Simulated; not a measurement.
Theory: DFT PBE, scalar-relativistic, plane waves, PAW. Cutoff 420 eV, Γ-centred meshes of about 0.25 Å⁻¹ or finer for metals and 0.3 Å⁻¹ for insulators (2π included), Gaussian smearing. No spin polarisation.

Temperature and zero-point effects are left out.

Two forms of Be₆S were relaxed alike.

A.

```xyz
7
Lattice="-1.6373 1.6373 6.3695 1.6373 -1.6373 6.3695 1.6373 1.6373 -6.3695" Properties=species:S:1:pos:R:3 pbc="T T T"
Be    1.6373    0.0000    4.6466
Be    0.0000    0.0000    9.4802
Be    0.0000    1.6373    4.6466
Be    0.0000    1.6373    1.7230
Be    1.6373    0.0000    1.7230
Be    0.0000    0.0000    3.2589
S     0.0000    0.0000    0.0000
```

B.

```xyz
7
Lattice="3.9357 0.0000 0.0000 -1.9678 3.4084 0.0000 0.0000 0.0000 5.8612" Properties=species:S:1:pos:R:3 pbc="T T T"
Be    0.0000    0.0000    3.8603
Be    1.2482    2.1620    1.7292
Be   -0.7196    1.2464    1.7292
Be    1.4393    0.0000    1.7292
Be    1.9678    1.1361    3.4310
Be    0.0000    2.2723    3.4310
S     0.0000    0.0000    0.2671
```

Problem. Which would you expect to be lower, and how large is the difference?

Solution. A is lower, by 8 meV/atom. A has space group I4/mmm (No. 139), 9.8 Å³/atom and no gap on its mesh; B has space group P31m (No. 157), 11.2 Å³/atom and no gap. Counting Be atoms around S (those within 1.25 times the shortest such distance or 1.15 times the sum of covalent radii; a plus sign parts nearer from farther groups; the shortest distance is added where it is long for a bond), A has S 8 from 2.4 Å and B has S 3+1. The denser one is the lower, and pressure would at first widen the difference. Even the lower one lies +0.09 eV/atom against the reference forms of the elements (uncorrected), so neither is stable at this level. In A, around Be on a site of symmetry 2mm lie 8 Be at 2.15–2.32 Å and 2 S at 2.38 Å; Be on a site of symmetry 4mm is surrounded by 12 Be at 2.15–2.32 Å; S has 8 Be at 2.38 Å. In B, Be on a site of symmetry 3m has 1 S at 2.27 Å, 6 Be at 2.31 Å and 3 Be at 2.57 Å; Be on a site of symmetry m has 1 S at 2.05 Å, 6 Be at 2.11–2.17 Å and 3 Be at 2.49–2.57 Å; around S lie 3 Be at 2.05 Å and 1 Be at 2.27 Å; 1 more site not described. Both come from trial cells of a structure search, whose lowest cell (C222, 10.2 Å³/atom) lies 66 meV/atom below the lower of the two.

For metals, differences of a few meV/atom aren't resolved. The zero gap of P31m may come from the functional, which often closes small gaps, or the cell may be a true semimetal. With atoms moved at random, B came back. A had no clear such test and can be a saddle point. Some candidate types were left out of the draw beforehand, so a known form may be missing.

The near-degeneracy of the two forms probably reflects a compromise between Be–S bonding and a compact beryllium network. Sulfur can take up the valence electrons of only a small part of the beryllium, leaving the rest to delocalised Be–Be bonding. In A this network is dense, but sulfur has eight stretched contacts at 2.38 Å. B instead gives sulfur three short bonds at 2.05 Å, much like those in BeS, and a weaker fourth contact, at the cost of a more open packing. Density alone doesn't set the order, since the C222 cell is less dense than A yet lies 66 meV/atom below it. Even that gain doesn't offset the +0.09 eV/atom of A, so C222 too remains above the elements. The elements are also a lenient reference: BeS is a strongly bound, tetrahedrally coordinated compound, and separation into BeS and beryllium metal should be considerably more favourable than separation into the elements. The excess beryllium thus appears to gain too little from sharing a lattice with sulfur.

Time and hardware: 3 of the runs behind this (PBE cell relaxation; inputs of 7 atoms) took 1.9 to 3.9 min of wall time each, on one thread of Intel Xeon at 2.5 GHz (Skylake/Cascade Lake). Launch command: `dft run input.yaml --threads 1 --pin off --max-ram 2560MiB --backend cpu --events-out ev --progress --plain --runs-dir out`. The hosts were shared, and the program was a development build.
